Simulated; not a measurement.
Method: DFT PBE, scalar-relativistic, plane waves, PAW. All cells share a 420 eV cutoff and Γ-centred k meshes spaced about 0.3 Å⁻¹ or finer (0.25 for metals, 2π included). No spin polarisation in the final relaxations.

Temperature and zero-point effects are left out. All come from trial cells, and lower structures may exist.

Question: Which of these relaxed structures of Ti3Te3Mo2 is the lowest in energy?
A.

Space group Pmmm (No. 47). a = 4.594 Å, b = 4.700 Å, c = 6.819 Å, α = 90.00°, β = 90.00°, γ = 90.00°
```
atom  site  symmetry       x       y       z
  Ti    2t       mm2  0.5000  0.5000  0.7335
  Ti    1b       mmm  0.5000  0.0000  0.0000
  Te    1d       mmm  0.5000  0.0000  0.5000
  Te    1e       mmm  0.0000  0.5000  0.0000
  Te    1g       mmm  0.0000  0.5000  0.5000
  Mo    2q       mm2  0.0000  0.0000  0.7601
```

B.

Space group P-62m (No. 189). a = 7.469 Å, b = 7.469 Å, c = 3.457 Å, α = 90.00°, β = 90.00°, γ = 120.00°
```csv
atom,site,symmetry,x,y,z
Ti,3g,m2m,0.4405,0.0000,0.5000
Te,3f,m2m,0.7341,0.0000,0.0000
Mo,2c,-6..,0.3333,0.6667,0.0000
```

C.

Space group Pmmm (No. 47). a = 3.501 Å, b = 4.515 Å, c = 9.331 Å, α = 90.00°, β = 90.00°, γ = 90.00°
| atom | site | symmetry | x | y | z |
| --- | --- | --- | --- | --- | --- |
| Ti | 1b | mmm | 0.5000 | 0.0000 | 0.0000 |
| Ti | 1g | mmm | 0.0000 | 0.5000 | 0.5000 |
| Ti | 1e | mmm | 0.0000 | 0.5000 | 0.0000 |
| Te | 2t | mm2 | 0.5000 | 0.5000 | 0.2298 |
| Te | 1d | mmm | 0.5000 | 0.0000 | 0.5000 |
| Mo | 2q | mm2 | 0.0000 | 0.0000 | 0.2392 |

D.

Space group R32:H (No. 155). a = 7.254 Å, b = 7.254 Å, c = 9.961 Å, α = 90.00°, β = 90.00°, γ = 120.00°
```
atom  site  symmetry       x       y       z
  Ti    9d        .2  0.2507  0.2507  0.0000
  Te    9e        .2  0.0486  0.3819  0.1667
  Mo    6c        3. 0.3333  0.6667  0.3931
```

Answer: B. It has space group P-62m (No. 189); the next, C, with space group Pmmm (No. 47), lies 50 meV/atom higher. Counting Te atoms around Mo and Ti (those within 1.25 times the shortest such distance or 1.15 times the sum of covalent radii, 1.27 where that leaves under three; a plus sign parts nearer from farther groups; a slash parts the counts of unlike sites), the lowest has Ti 2+4, Mo 3 and the next has Ti 4/8, Mo 6.

These runs have no spin–orbit coupling, which can matter for Te. Cells relaxed within their symmetry can be saddle points. Some structure types and database cells were kept out of the candidates from the start, so a known form may be missing.

Time and hardware: 8 of the runs behind this (PBE cell relaxation; inputs of 8 atoms) took 61 s to 5.9 min of wall time each (median 2.6 min), on one thread of Intel Xeon Platinum 8259CL (Skylake/Cascade Lake). Launch command: `dft run input.yaml --threads 1 --pin off --max-ram 2560MiB --backend cpu --events-out ev --progress --plain --runs-dir out`. The hosts were shared with other jobs. The program was a development build.
